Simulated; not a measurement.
**Polymorphs of CdSeS₃**

Computed with DFT PBE, scalar-relativistic, plane waves, PAW. All cells share a 420 eV cutoff and Γ-centred k meshes spaced at most about 0.3 Å⁻¹ (about 0.25 or finer for metals, 2π included). No spin polarisation.

Formation energies are uncorrected and refer to the elements' standard structures at the same level.

These are static total energies at zero pressure. Only the structures computed here compete, so a lower one can exist. The zero gap of R32, R-3m, Pm-3m at 22.2 Å³/atom, Pm-3m at 24.0 Å³/atom may come from the functional, which often closes small gaps. The reference forms of S and Se are held partly by dispersion forces, which this level lacks.

Invented guesses were relaxed alike, and ends that match in structure were merged. ΔE counts from the first row. Coordination counts S atoms around Cd and Se (those within 1.25 times the shortest such distance or 1.15 times the sum of covalent radii; a plus sign parts nearer from farther groups; the shortest distance is added where it is long for a bond). The ends were matched against large subsets of the Crystallography Open Database and the Materials Project, so a missing match doesn't prove that a structure is unreported.

| # | reached from | type and space group | atoms | Å³/atom | coordination | ΔE (meV/atom) | gap on mesh (eV) | in databases |
| --- | --- | --- | --- | --- | --- | --- | --- | --- |
| 1 | RbAgCl3 type (Pm), changed on relaxing | Pmm2 (No. 25) | 5 | 25.5 | Cd 4+2, Se 4 | 0 | 0.00 | no match |
| 2 | Ag3SI type (R32) | R32 (No. 155) | 5 | 23.1 | Cd 3, Se 6 | 279 | 0.00 | no match |
| 3 | FeBiO3 type (R-3m) | R-3m (No. 166) | 5 | 23.2 | Cd 6, Se 6 from 2.8 Å | 476 | 0.00 | no match |
| 4 | La3AlN type (Pm-3m) | cubic perovskite, Pm-3m (No. 221) | 5 | 22.2 | Cd 12 from 3.4 Å, Se 6 | 491 | 0.00 | no match |
| 5 | NaTaO3 type (Pm-3m) | cubic perovskite, Pm-3m (No. 221) | 5 | 24.0 | Cd 6, Se 12 from 3.5 Å | 978 | 0.00 | no match |

The lowest: Space group Pmm2 (No. 25), orthorhombic, a = 4.685 Å, b = 5.027 Å, c = 5.420 Å. Cd is surrounded by 4 S at 2.62–2.70 Å and 2 S at 3.21 Å; around Se lie 4 S at 2.47–2.55 Å; S on its first site is surrounded by 2 Se at 2.47 Å and 2 Cd at 2.70 Å; S on its second site has 1 S at 2.05 Å and 2 Cd at 2.62 Å; around S on its third site lie 1 S at 2.05 Å, 2 Se at 2.55 Å and 2 Cd at 3.21 Å. Its energy over the elements is −0.02 eV/atom. The formation energy is too near zero to say whether this cell lies below the elements. An observed structure of this formula, if there is one, may be missing.

```cif
data_structure
_symmetry_space_group_name_H-M 'P 1'
_symmetry_Int_Tables_number 1
_cell_length_a 4.6851
_cell_length_b 5.0274
_cell_length_c 5.4196
_cell_angle_alpha 90.000
_cell_angle_beta 90.000
_cell_angle_gamma 90.000
_cell_volume 127.65
loop_
_atom_site_label
_atom_site_type_symbol
_atom_site_fract_x
_atom_site_fract_y
_atom_site_fract_z
_atom_site_occupancy
Cd1 Cd 0.50000 0.50000 0.37323 1
Se1 Se 0.00000 0.00000 0.69681 1
S1 S 0.50000 0.00000 0.55420 1
S2 S 0.00000 0.50000 0.15722 1
S3 S 0.00000 0.50000 0.77854 1
```

The second: Space group R32 (No. 155), trigonal, a = 6.494 Å, c = 9.496 Å. Around Cd lie 3 S at 2.54 Å; Se is surrounded by 6 S at 2.55 Å; S has 1 Cd at 2.54 Å and 2 Se at 2.55 Å. Counting S atoms around Cd and Se, the first has Cd 4+2, Se 4 and the second has Cd 3, Se 6. The first holds S–S pairs (shortest 2.05 Å); in the second the shortest S–S distance is 3.23 Å. Cells relaxed within their symmetry can be saddle points. Some structure types and database cells were kept out of the candidates from the start, so a known form may be missing.
